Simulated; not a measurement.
# Co (hcp type): a relaxation

Aim: a sound relaxation of Co (hcp type). The structure is shown as the input types it.

Method: DFT, PBEsol, PAW with the program's default frozen-core files, scalar-relativistic.

1 further run of the same task is left out (it didn't finish). Runs told in other sessions of the task aren't counted.

## Step 1: The structure to begin with

Symmetry: P6_3/mmc, No. 194, hexagonal system. The conventional cell has a = 2.452 Å, b = 2.452 Å, c = 3.973 Å, α = 90.00°, β = 90.00°, γ = 120.00°. Around Co (site symmetry -6m2) lie 12 Co at 2.44 to 2.45 Å.

Structure file:

```
Co
1.0
     2.45229    0.00000    0.00000
    -1.22614    2.12374    0.00000
     0.00000    0.00000    3.97271
Co
2
Direct
  0.33333 0.66667 0.25000
  0.66667 0.33333 0.75000
```

## Step 2: The calculation

Input file input.yaml:

```yaml
crystal:
  lattice:
    - [2.4522888009, 0.0, 0.0]
    - [-1.2261444005, 2.123744399, 0.0]
    - [0.0, 0.0, 3.9727078575]
  atoms:
    - { symbol: Co, position: [0.3333333333, 0.6666666667, 0.25], spin: 1.7 }
    - { symbol: Co, position: [0.6666666667, 0.3333333333, 0.75], spin: 1.7 }
magnetization:
  spin_polarized: true
kpoints:
  mp_grid: { grid: [20, 20, 11] }
scf:
  occupations: { method: fermi_dirac, width: 0.05 }
  mixing: { algorithm: anderson, beta: 0.001, ndim: 1 }
  max_iter: 50
hamiltonian:
  xc: pbesol
  pseudopotentials: { kind: paw }
output:
  forces: true
  stress: true
relax:
  f_tol: 0.005
  max_steps: 40
  cell: {}
```

Run with:

```console
> dft run input.yaml --threads 1 --pin off --max-ram 3072MiB --backend cpu --events-out ev --progress --plain --runs-dir out
```

**Question.** How will this run end, and is anything wrong with its input?

The SCF did not converge in 50 cycles. The density residual dr2 creeps down, from 3.41 to 2.67 eV (threshold 1.0e-7), too slowly to finish within the cap. At the rate of its last cycles it would need about 3400 more. Nothing that it prints is a result.

In the input, scf.mixing.algorithm is anderson; scf.mixing.beta is 0.001; scf.mixing.ndim is 1. With this much damping each cycle removes only a tiny part of the error. Several mixing settings were changed at once, so this run can't tell how much each is to blame.

The cure: delete scf.mixing.algorithm, scf.mixing.beta and scf.mixing.ndim (the default then holds).

Of two timed runs behind this (inputs of 2 atoms; 1 unconverged or failed), the shorter lasted 60 s of wall time and the longer 64 s, on one thread of Arm Neoverse V1. The hosts were shared with other jobs. The program was a development build.
